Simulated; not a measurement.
Input

```yaml
crystal:
  lattice:
    - [0.0, 1.9665497572, 1.9665497572]
    - [1.9665497572, 0.0, 1.9665497572]
    - [1.9665497572, 1.9665497572, 0.0]
  atoms:
    - { symbol: Zn, position: [0.0, 0.0, 0.0] }
hamiltonian:
  xc: lda
  pseudopotentials:
    kind: paw
    paw:
      Zn: "pseudopotentials/Zn.paw"
basis:
  ecutwfc: 420
  fft_grid_basis: typed
kpoints:
  mp_grid: { grid: [14, 14, 14], shift: [0, 0, 0] }
magnetization:
  spin_polarized: false
scf:
  occupations: { method: fermi_dirac, width: 0.1 }
relax:
  max_steps: 60
  f_tol: 0.01
  cell: {}
```

and its output:

```
Warning: the record states the generating functional pbe (its physics header spells it `PBE`), which answers neither for hamiltonian.xc's functional nor for the lda family's — results may be inconsistent (PPs are generated against a specific XC)
Engine: dft, aarch64-unknown-linux-gnu
Pseudopotentials: kind: paw
Pseudopotential: Zn, paw, valence charge 12, recommended cutoff 420 eV (normal) 
Functional definition: SPW92
  exchange = slater_x
  correlation = pw_c
Crystal: 1 atoms, lattice volume = 15.211 Å³
Basis set: ecut = 420 eV, 307 PW (Γ)
Bands: 10, of which v1, the nominal top of the filled ones, is band 6 counted from 1 (5 counted from 0)
Symmetry: 48 space group operations
Space group: Fm-3m (ITA 225), of the structure as read, at distance tolerance 2.5e-5 Å
k-points: 104 of 2744
Non-local potential: Zn, projectors of the file, l = 0: 2, l = 1: 2, l = 2: 3, l = 3: 1
PAW form: soft (Blöchl's): semilocal exchange-correlation on the pseudo side does not see the compensation charge
PAW frozen core: Zn, regenerated for the run's functional, and the local potential with it (the file was generated under x = pbe(κ = 0.804, μ = 0.2195149727645171), c = pbe(β = 0.06672455060314922))
PAW one-centre angular grid: Zn, 590 points (default); XC on 64 Gauss nodes
Initial density: superposition of atomic densities (neutral atoms: chi_scale 0, normalization atom), corrected by the library's trained network
Initial wavefunctions: pseudopotential atomic-orbital guess
Functional: x = slater, c = lda
SCF iter   1: F=—  HF=-3246.188058 eV  |F-HF|=—  |Δ(HF+E_count)|=         —  Δρ=4.77e-3  dr2=1.25e-3  ethr=1.77e-3  ⟨swp⟩=4.8  Hψ=6608  notcnv=0
SCF iter   2: F=—  HF=-3246.187578 eV  |F-HF|=—  |Δ(HF+E_count)|=   4.79e-4  Δρ=2.01e-3  dr2=2.47e-4  ethr=1.04e-5  ⟨swp⟩=2.6  Hψ=2448  notcnv=0
SCF iter   3: F=—  HF=-3246.187600 eV  |F-HF|=—  |Δ(HF+E_count)|=   2.15e-5  Δρ=8.86e-4  dr2=4.47e-5  ethr=2.06e-6  ⟨swp⟩=1.6  Hψ=1313  notcnv=0
SCF iter   4: F=—  HF=-3246.187594 eV  |F-HF|=—  |Δ(HF+E_count)|=   6.27e-6  Δρ=3.65e-4  dr2=9.92e-6  ethr=3.73e-7  ⟨swp⟩=2.0  Hψ=1634  notcnv=0
SCF iter   5: F=—  HF=-3246.187588 eV  |F-HF|=—  |Δ(HF+E_count)|=   5.21e-6  Δρ=7.29e-5  dr2=3.82e-7  ethr=8.26e-8  ⟨swp⟩=2.0  Hψ=1541  notcnv=0
SCF iter   6: F=-3246.187588 eV  HF=-3246.187588 eV  |F-HF|=5.68e-9  |Δ(HF+E_count)|=   2.36e-7  Δρ=6.48e-6  dr2=2.63e-9  ethr=8.33e-10  ⟨swp⟩=4.3  Hψ=3395  notcnv=0
SCF 1 converged in 6 iterations: F = -3246.187588 eV  dr2 = 2.63e-9
relax step   1: F+E_penalty+E_count = -3246.18758817 eV  Δ(F+E_penalty+E_count) = +0.000e0 eV  max|allowed force component| = 0.000e0 eV/Å  Δτ_max = 0.0000 Å  P = -8.513 GPa  Ω = 15.211 Å³  (6 SCF iters, dr2 threshold 1.00e-7 eV, accepted)
Crystal: 1 atoms, lattice volume = 13.928 Å³
...
SCF iter   3: F=—  HF=-3246.236868 eV  |F-HF|=—  |Δ(HF+E_count)|=   1.56e-7  Δρ=1.54e-5  dr2=2.79e-8  ethr=1.95e-10  ⟨swp⟩=5.0  Hψ=3839  notcnv=0
SCF iter   4: F=-3246.236868 eV  HF=-3246.236868 eV  |F-HF|=1.17e-10  |Δ(HF+E_count)|=   1.44e-8  Δρ=2.01e-6  dr2=3.00e-10  ethr=1.95e-10  ⟨swp⟩=4.2  Hψ=3328  notcnv=0
SCF 6 converged in 4 iterations: F = -3246.236868 eV  dr2 = 3.00e-10
relax step   6: F+E_penalty+E_count = -3246.23686793 eV  Δ(F+E_penalty+E_count) = -8.542e-6 eV  max|allowed force component| = 0.000e0 eV/Å  Δτ_max = 0.0000 Å  P = -0.001 GPa  Ω = 13.562 Å³  energy of the carried Pulay correction = +4.542e-6 eV  (4 SCF iters, dr2 threshold 2.34e-8 eV, accepted)
iter 1 solved again at ethr=1.38e-8 eV; its pass at ethr=3.10e-3 eV (dr2=1.66e-6 eV) is discarded
SCF iter   1: F=—  HF=-3246.236865 eV  |F-HF|=—  |Δ(HF+E_count)|=         —  Δρ=2.01e-6  dr2=3.34e-10  ethr=1.38e-8  ⟨swp⟩=3.2  Hψ=10000  notcnv=0
SCF iter   2: F=—  HF=-3246.236865 eV  |F-HF|=—  |Δ(HF+E_count)|=   1.36e-9  Δρ=8.91e-7  dr2=6.73e-11  ethr=2.79e-12  ⟨swp⟩=2.7  Hψ=1895  notcnv=0
SCF iter   3: F=—  HF=-3246.236865 eV  |F-HF|=—  |Δ(HF+E_count)|=  7.82e-11  Δρ=1.05e-6  dr2=6.26e-11  ethr=1.00e-12  ⟨swp⟩=2.0  Hψ=1586  notcnv=0
SCF iter   4: F=—  HF=-3246.236865 eV  |F-HF|=—  |Δ(HF+E_count)|=  2.73e-12  Δρ=1.21e-7  dr2=1.44e-12  ethr=1.00e-12  ⟨swp⟩=4.3  Hψ=4929  notcnv=0
SCF iter   5: F=-3246.236865 eV  HF=-3246.236865 eV  |F-HF|=1.82e-12  |Δ(HF+E_count)|=  1.36e-12  Δρ=5.93e-8  dr2=2.74e-13  ethr=1.00e-12  ⟨swp⟩=4.9  Hψ=3780  notcnv=0
SCF 7 converged in 5 iterations: F = -3246.236865 eV  dr2 = 2.74e-13
relax step   7: F+E_penalty+E_count = -3246.23686480 eV  Δ(F+E_penalty+E_count) = +3.130e-6 eV  max|allowed force component| = 0.000e0 eV/Å  Δτ_max = 0.0000 Å  P = -0.001 GPa  Ω = 13.562 Å³  stress off target by 1.22e-3 GPa  SCF on the basis re-selected at this cell (its energy is not comparable with the rows above)  (5 SCF iters)
basis re-selected at this cell: Δ(F+E_penalty+E_count) = +3.130e-6 eV, ΔP = -0.000 GPa vs the last step (what re-selecting the basis moved, of the pressure what is left beyond the Pulay correction that the steps carried, after the strain that the cell walked since its last selection, with what the two solves' SCF thresholds leave and, on support functions, any second-order correction that the steps lacked; it is no measure of the basis error at this ecutwfc). This SCF's stress stands 1.22e-3 GPa from its target on what of the cell is left free (relax.cell.stress_tol is 5.00e-2 GPa) and its largest allowed force component is 0.00e0 eV/Å (relax.f_tol is 1.00e-2 eV/Å): within both
SCF converged after 5 iterations
Free energy (F): -3246.236865 eV
Harris-Foulkes:  -3246.236865 eV  (|F-HF|=1.82e-12)
Internal energy: -3246.228830 eV  (E = F + TS)
E sigma→0 (E₀):  -3246.232847 eV
Entropy (-TS):   -0.008035 eV (-8.035 meV/atom)
Fermi energy:    12.389915 eV
--- Per-component energies (eV) ---
  E_band       = 61.875040
  E_kinetic    = 132.627853
  E_local      = -1459.685311  (includes V_loc(G=0)·N_el)
  E_nonlocal   = 612.869558
  E_hartree    = 611.560393
  E_xc         = -136.892154
  E_vxc        = -55.205229  (∫ρ·V_xc dr)
  E_paw        = -1752.562279  (= ΣΔE_a)
  E_vpaw       = -391.852259  (= ΣTr[D̂ρ^β])
  E_aug_tail   = -0.000382  (compensation charges beyond the density's cutoff)
  E_ewald      = -1255.703650
  E_core_change = 1.557141  (= ΣΔE_core)
  E_smearing   = -0.008035  (= −TS)
  E_closure    = -0.000000  (closes the sum)
  Σ components = -3246.236865   (vs F -3246.236865, Δ=0.00e0)
--- Forces (eV/Å), atoms counted from 1 ---
  atom   1  Zn     0.00000000    -0.00000000    -0.00000000
  max |Σ_I F_I| component: 1.31e-30 eV/Å
--- Stress (GPa, compression-positive) ---
       -0.001221       0.000000       0.000000
        0.000000      -0.001221       0.000000
        0.000000       0.000000      -0.001221
  P = ⅓ Tr σ = -0.0012 GPa (-0.012 kbar)
--- Relaxed structure (5 steps of the walk, 5 accepted, 2 SCFs on fresh bases) ---
  F+E_penalty+E_count = -3246.23686480 eV   max|allowed force component| = 0.000e0 eV/Å   (the final SCF, on the basis selected at the relaxed cell)
  cell:  # Å, volume = 13.5616 Å³
    - [1.7196880611022615e-33, 1.892750717053301, 1.892750717053301]
    - [1.892750717053301, -1.05669258291573e-33, 1.892750717053301]
    - [1.892750717053301, 1.892750717053301, -8.656161316821452e-34]
  atoms:
    - { symbol: Zn, position: [0.0, 0.0, 0.0] }
```

Run time: the run behind this took 3.6 s (wall time) on 2 threads (processor not recorded). The program was a development build.
